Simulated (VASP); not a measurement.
# Be4H (P6/mmm) in VASP: notebook

The runs below take Be4H through optical spectrum, density of states, with vdW-DF, LAK.

Program: VASP 6.6.1. These are calculated values, not measurements. Logs are shortened: lines on timing, memory, paths and dates and some standing lists are left out, and cuts for length are marked.

**1. The crystal as given**

It takes space group P6/mmm (No. 191, hexagonal). Conventional cell: a = 3.002 Å, b = 3.002 Å, c = 4.554 Å, α = 90.00°, β = 90.00°, γ = 120.00°. Around Be (site symmetry mmm) lie 4 Be at 1.50 Å and 2 H at 1.50 Å. Be (site symmetry 6/mmm) has 2 H at 2.28 Å as nearest neighbours. H (site symmetry 6/mmm) has 6 Be at 1.50 Å as nearest neighbours.

The cell was built by a generator and needn't be a form met in nature.

**2. Optical spectrum, vdW-DF**

INCAR

```
SYSTEM = Be4H
  PREC = Accurate
  ENCUT = 400
  EDIFF = 1E-7
  ISMEAR = 0
  SIGMA = 0.05
  LREAL = .FALSE.
  LASPH = .TRUE.
  NELM = 100
  ALGO = Normal
  ISIF = 2
  LWAVE = .FALSE.
  LCHARG = .FALSE.
  GGA = RE
  LUSE_VDW = .TRUE.
  AGGAC = 0.0
  LOPTICS = .TRUE.
  NBANDS = 36
  NEDOS = 2000
  CSHIFT = 0.1
```

KPOINTS

```
Automatic mesh
0
G
  10 10 6
  0 0 0
```

POSCAR

```
Be4H
1.0
    3.0020168100      0.0000000000      0.0000000000
   -1.5010084000      2.5998228200      0.0000000000
    0.0000000000      0.0000000000      4.5542779400
Be H
4 1
Direct
    0.5000000000      0.0000000000      0.0000000000
    0.0000000000      0.5000000000      0.0000000000
    0.5000000000      0.5000000000      0.0000000000
    0.0000000000      0.0000000000      0.5000000000
    0.0000000000      0.0000000000      0.0000000000
```

Potentials or basis: VASP PAW PBE potentials, release 64 (Be, H_s).

On the command line:

```sh
$ cat potpaw_PBE.64/Be/POTCAR potpaw_PBE.64/H_s/POTCAR > POTCAR
$ mpirun -np 1 vasp_std > vasp.out
```

OUTCAR:

```text
SYSTEM = Be4H
   PREC = Accurate
   ENCUT = 400
   EDIFF = 1E-7
   ISMEAR = 0
   LREAL = .FALSE.
   LASPH = .TRUE.
   NELM = 100
   ISIF = 2
   GGA = RE

 ion  position               nearest neighbor table
   1  0.500  0.000  0.000-   3 1.50   3 1.50   5 1.50   5 1.50   2 1.50   2 1.50
   2  0.000  0.500  0.000-   5 1.50   5 1.50   3 1.50   3 1.50   1 1.50   1 1.50
   3  0.500  0.500  0.000-   1 1.50   1 1.50   2 1.50   2 1.50   5 1.50   5 1.50
   4  0.000  0.000  0.500-
   5  0.000  0.000  0.000-   2 1.50   2 1.50   1 1.50   1 1.50   3 1.50   3 1.50

  LATTYP: Found a hexagonal cell.
 ALAT       =     3.0020168100
 C/A-ratio  =     1.5170727642

  Lattice vectors:

 A1 = (   3.0020168100,   0.0000000000,   0.0000000000)
 A2 = (  -1.5010084000,   2.5998228200,   0.0000000000)
 A3 = (   0.0000000000,   0.0000000000,   4.5542779400)

Analysis of symmetry for initial positions (statically):
=====================================================================
 Subroutine PRICEL returns:
 Original cell was already a primitive cell.

 Routine SETGRP: Setting up the symmetry group for a
 hexagonal supercell.

 Subroutine GETGRP returns: Found 24 space group operations
 (whereof 24 operations were pure point group operations)
 out of a pool of 24 trial point group operations.

The static configuration has the point symmetry D_6h.

Analysis of symmetry for dynamics (positions and initial velocities):
=====================================================================
 Subroutine PRICEL returns:
 Original cell was already a primitive cell.

[... 641 lines left out ...]

 VOLUME and BASIS-vectors are now :
 -----------------------------------------------------------------------------
  energy-cutoff  :      400.00
  volume of cell :       35.54
      direct lattice vectors                 reciprocal lattice vectors
     3.002016810  0.000000000  0.000000000     0.333109394  0.192320798  0.000000000
    -1.501008400  2.599822820  0.000000000     0.000000000  0.384641596  0.000000000
     0.000000000  0.000000000  4.554277940     0.000000000  0.000000000  0.219573775

 POSITION                                       TOTAL-FORCE (eV/Angst)
 -----------------------------------------------------------------------------------
      1.50101      0.00000      0.00000         0.000000      0.000000      0.000000
     -0.75050      1.29991      0.00000         0.000000      0.000000      0.000000
      0.75050      1.29991      0.00000        -0.000000      0.000000      0.000000
      0.00000      0.00000      2.27714         0.000000      0.000000      0.000000
      0.00000      0.00000      0.00000         0.000000      0.000000      0.000000
 -----------------------------------------------------------------------------------
    total drift:                                0.000000      0.000000     -0.000000

  FREE ENERGIE OF THE ION-ELECTRON SYSTEM (eV)
  ---------------------------------------------------
  free  energy   TOTEN  =        -0.7664205987 eV

  energy  without entropy=       -0.7646804091  energy(sigma->0) =       -0.76555050

Total vdW correction in eV:      0.4573167

 electrical conductivity sigma (Mega S m-1) (frequency dependency in vasprun.xml)
  --------------------------------------------------------------------------------------
       0.409       0.000       0.000
       0.000       0.409      -0.000
      -0.000       0.000       0.075

  frequency dependent IMAGINARY DIELECTRIC FUNCTION (independent particle, no local field effects) density-density
     E(ev)      X         Y         Z        XY        YZ        ZX
  --------------------------------------------------------------------------------------------------------------
     0.00000     0.00000     0.00000     0.00000     0.00000     0.00000     0.00000
     0.72569     9.43593     9.43593     5.25482     0.00000    -0.00000     0.00000
     1.45137     2.54869     2.54869    49.39375     0.00000    -0.00000     0.00000
     2.17706     4.85873     4.85873    18.19755     0.00000    -0.00000     0.00000
     2.90274     2.94229     2.94229     7.31392     0.00000    -0.00000    -0.00000
     3.62843     7.23469     7.23469     9.13103     0.00000    -0.00000     0.00000
[... 92 lines left out ...]
    71.11725     0.00017     0.00017     0.00017     0.00000     0.00000     0.00000
    71.84294     0.00016     0.00016     0.00017     0.00000     0.00000     0.00000

  frequency dependent      REAL DIELECTRIC FUNCTION (independent particle, no local field effects) density-density
     E(ev)        X           Y           Z          XY          YZ          ZX
  --------------------------------------------------------------------------------------------------------------
     0.00000   256.51290   256.51290    32.37498     0.00000    -0.00000     0.00000
     0.72569   -12.07624   -12.07624    43.79868    -0.00000    -0.00000     0.00000
     1.45137     8.51618     8.51618    -9.28251     0.00000    -0.00000     0.00000
     2.17706    -0.71338    -0.71338   -24.72039    -0.00000     0.00000    -0.00000
     2.90274     3.65440     3.65440    -3.07537     0.00000     0.00000    -0.00000
     3.62843     4.07474     4.07474    -0.20217     0.00000     0.00000     0.00000
[... 92 lines left out ...]
    71.11725     0.94597     0.94597     0.94469    -0.00000     0.00000    -0.00000
    71.84294     0.94719     0.94719     0.94591    -0.00000     0.00000    -0.00000

  frequency dependent IMAGINARY DIELECTRIC FUNCTION (independent particle, no local field effects) current-current
     E(ev)      X         Y         Z        XY        YZ        ZX
  --------------------------------------------------------------------------------------------------------------
     0.00000  1107.60343  1107.60343   172.88546     0.00000    -0.00000     0.00000
     0.72569     5.47566     5.47566    17.08014     0.00000    -0.00000     0.00000
     1.45137     3.59261     3.59261    47.23668     0.00000    -0.00000     0.00000
     2.17706     4.66778     4.66778    15.64365     0.00000    -0.00000     0.00000
     2.90274     3.11638     3.11638     7.00610     0.00000     0.00000    -0.00000
     3.62843     7.39405     7.39405     9.07069     0.00000     0.00000     0.00000
[... 92 lines left out ...]
    71.11725     0.00002     0.00002     0.00002     0.00000    -0.00000    -0.00000
    71.84294     0.00002     0.00002     0.00001     0.00000    -0.00000    -0.00000

  frequency dependent      REAL DIELECTRIC FUNCTION (independent particle, no local field effects) current-current
     E(ev)        X           Y           Z          XY          YZ          ZX
  --------------------------------------------------------------------------------------------------------------
     0.00000   -84.93290   -84.93290    31.73923    -0.00000    -0.00000     0.00000
     0.72569    -9.15596    -9.15596    42.32675    -0.00000    -0.00000     0.00000
     1.45137     9.43771     9.43771   -16.05198     0.00000    -0.00000     0.00000
     2.17706    -0.56223    -0.56223   -26.20483    -0.00000     0.00000    -0.00000
     2.90274     3.77282     3.77282    -3.53017     0.00000     0.00000     0.00000
     3.62843     3.86625     3.86625    -0.68047     0.00000     0.00000    -0.00000
[... 92 lines left out ...]
    71.11725     0.94650     0.94650     0.94475    -0.00000    -0.00000    -0.00000
    71.84294     0.94771     0.94771     0.94597    -0.00000    -0.00000    -0.00000
```

OSZICAR:

```text
N       E                     dE             d eps       ncg     rms          rms(c)
DAV:   1     0.275195920147E+02    0.27520E+02   -0.22099E+03  4032   0.153E+02
DAV:   2    -0.983360794334E+01   -0.37353E+02   -0.34738E+02  4864   0.643E+01
DAV:   3    -0.105873120326E+02   -0.75370E+00   -0.74801E+00  4968   0.748E+00
DAV:   4    -0.105883730259E+02   -0.10610E-02   -0.10609E-02  4780   0.319E-01
DAV:   5    -0.105883746294E+02   -0.16035E-05   -0.16028E-05  4856   0.132E-02    0.110E+01
DAV:   6    -0.939577411681E+00    0.96488E+01   -0.26249E+01  4860   0.630E+00    0.367E+00
DAV:   7    -0.775301633754E+00    0.16428E+00   -0.71954E-01  5040   0.160E+00    0.177E+00
DAV:   8    -0.765098824763E+00    0.10203E-01   -0.29345E-02  4780   0.518E-01    0.350E-01
DAV:   9    -0.766399118343E+00   -0.13003E-02   -0.13166E-03  5036   0.107E-01    0.831E-02
DAV:  10    -0.766415590131E+00   -0.16472E-04   -0.23675E-04  4680   0.481E-02    0.134E-02
DAV:  11    -0.766418870429E+00   -0.32803E-05   -0.24650E-05  4992   0.117E-02    0.604E-03
DAV:  12    -0.766421153274E+00   -0.22828E-05   -0.36416E-06  4644   0.528E-03    0.167E-03
DAV:  13    -0.766420686700E+00    0.46657E-06   -0.33303E-07  5020   0.138E-03    0.533E-04
DAV:  14    -0.766420598675E+00    0.88025E-07   -0.23636E-08  2640   0.356E-04
   1 F= -.76642060E+00 E0= -.76555050E+00  d E =-.174019E-02
 imaginary and real dielectric function
```

stdout:

```text
POSCAR found type information on POSCAR BeH
 POSCAR found :  2 types and       5 ions
 scaLAPACK will be used
 -----------------------------------------------------------------------------
|                                                                             |
|                                                                             |
|     You have switched on vdW-DFT.                                           |
|     This routine was written and supplied by Jiri Klimes. We recommend      |
[... 19 lines left out ...]
 FFT: planning ... GRIDC
 FFT: planning ... GRID_SOFT
 FFT: planning ... GRID
 WAVECAR not read
 entering main loop
 optical routines
 imaginary and real dielectric function
 recalculating local potential from charge density
 direction            1
 direction            2
 direction            3
```

Wall time 37 s (1 thread of AMD EPYC 9R45 (Zen 5), shared host); peak memory 0.24 GiB.

What came out:

```yaml
Free_energy: -0.7664 eV
Pressure: 102.8 GPa
Band_gap_on_the_k_mesh: none (metal or under the smearing width)
```

Dielectric function (mean over the directions given):
```csv
energy (eV),real part,imaginary part
0.29,-22.16,58.18
0.94,18.05,9.11
1.60,8.23,12.11
2.32,-3.07,5.69
2.98,2.50,3.96
3.63,2.65,7.87
4.35,3.93,8.18
5.01,-3.18,6.22
5.66,-5.01,7.35
6.39,-2.30,2.80
7.04,-1.59,2.29
7.69,-1.50,1.83
8.42,-1.28,1.24
9.07,-0.66,0.76
9.72,-0.33,0.48
10.45,0.01,0.43
11.10,0.23,0.43
11.76,0.44,0.32
12.48,0.70,0.40
13.13,1.09,0.62
13.79,0.68,1.85
14.51,0.09,0.67
15.17,0.38,0.53
15.82,0.49,0.66
16.55,0.59,0.52
17.20,0.70,0.54
17.85,0.53,0.94
18.58,0.21,0.54
19.23,0.38,0.36
19.96,0.54,0.34
```

Caveat: the pressure on the cell as given is tens of GPa; spectra need much finer meshes, so this one isn't converged; independent-particle spectra lack excitons; the intraband (Drude) part of a metal's response may be missing; the PAW data sets were made with another functional, which shifts forces and pressure a little.

**3. Density of states, LAK**

run.py

```python
from ase.calculators.vasp import Vasp
from ase.dft.dos import DOS
from ase.io import read

atoms = read('Be4H.xyz')
calc = Vasp(
    directory='calc',
    pp='PBE',
    setups='materialsproject',
    prec='Accurate',
    encut=350,
    ediff=1e-05,
    ismear=0,
    sigma=0.05,
    lreal=False,
    lasph=True,
    nelm=80,
    algo='Normal',
    isif=2,
    lwave=False,
    lcharg=False,
    metagga='LAK',
    lmixtau=True,
    lorbit=11,
    isym=1,
    kpts=[10, 10, 6],
    gamma=True,
    nbands=16,
)
atoms.calc = calc

print('energy (eV):', atoms.get_potential_energy())
print('free energy (eV):', atoms.get_potential_energy(force_consistent=True))
print('forces (eV/A):')
print(atoms.get_forces())
print('stress (eV/A^3, Voigt):', atoms.get_stress())
print('Fermi level (eV):', calc.get_fermi_level())
dos = DOS(calc, width=0.2, window=(-10, 10), npts=201)
print('E - E_F (eV), DOS (1/eV)')
for e, g in zip(dos.get_energies(), dos.get_dos()):
    print(f'{e:8.3f} {g:10.4f}')
```

Be4H.xyz

```xyz
5
Lattice="3.0020168100 0.0000000000 0.0000000000 -1.5010084000 2.5998228200 0.0000000000 0.0000000000 0.0000000000 4.5542779400" Properties=species:S:1:pos:R:3 pbc="T T T"
Be     1.5010084050      0.0000000000      0.0000000000
Be    -0.7505042000      1.2999114100      0.0000000000
Be     0.7505042050      1.2999114100      0.0000000000
Be     0.0000000000      0.0000000000      2.2771389700
H      0.0000000000      0.0000000000      0.0000000000
```

Potentials or basis: VASP PAW PBE potentials, release 64 (Be_sv, H).

On the command line:

```sh
$ python run.py
```

Standard output:

```text
energy (eV): -5.48117983
free energy (eV): -5.48213229
forces (eV/A):
[[ 0.  0.  0.]
 [-0.  0.  0.]
 [ 0.  0.  0.]
 [ 0.  0.  0.]
 [ 0.  0.  0.]]
stress (eV/A^3, Voigt): [-9.97402081e-01 -9.97402081e-01  1.42984788e-01 -0.00000000e+00
  0.00000000e+00 -1.91614330e-09]
Fermi level (eV): 4.22208277
E - E_F (eV), DOS (1/eV)
 -10.000     0.0000
  -9.900     0.0000
  -9.800     0.0000
  -9.700     0.0000
  -9.600     0.0000
  -9.500     0.0004
[... 193 lines left out ...]
   9.900     0.8019
  10.000     0.6052
```

INCAR:

```text
ENCUT = 350.000000
SIGMA = 0.050000
EDIFF = 1.00e-05
ALGO = Normal
METAGGA = LAK
PREC = Accurate
ISIF = 2
ISMEAR = 0
ISYM = 1
LORBIT = 11
NBANDS = 16
NELM = 80
LASPH = .TRUE.
LCHARG = .FALSE.
LWAVE = .FALSE.
LMIXTAU = .TRUE.
LREAL = .FALSE.
```

Wall time 72 s (1 thread of AMD EPYC 9R45 (Zen 5), shared host); peak memory 0.1 GiB.

These settings aren't checked as converged (typed here: ENCUT = 350; ISYM = 1; EDIFF = 1e-05): the numbers below hold their error.

What came out:

```yaml
Free_energy: -5.4821 eV
Band_gap_on_the_k_mesh: none (metal or under the smearing width)
Valence_electrons_inside_the_program's_atomic_spheres: Be 3.83, 2.54; H 0.68
```

Caveat: the cutoff is under 1.25 times the usual one of these potentials, so pressure, stress and relaxed cells hold a basis-set (Pulay) error; the pressure on the cell as given is tens of GPa; the PAW data sets were made with another functional, which shifts forces and pressure a little.

**4. For comparison**

An earlier run on the cell as given: functional PBE; potentials or basis VASP PAW PBE potentials, release 64 (Be, H); cutoff 520 eV; k mesh 10 × 10 × 6; occupations fermi-dirac, width 0.05 eV; no spin polarisation.

* Pressure: 99.5 GPa
* Band gap on the k mesh: none (metal or under the smearing width)
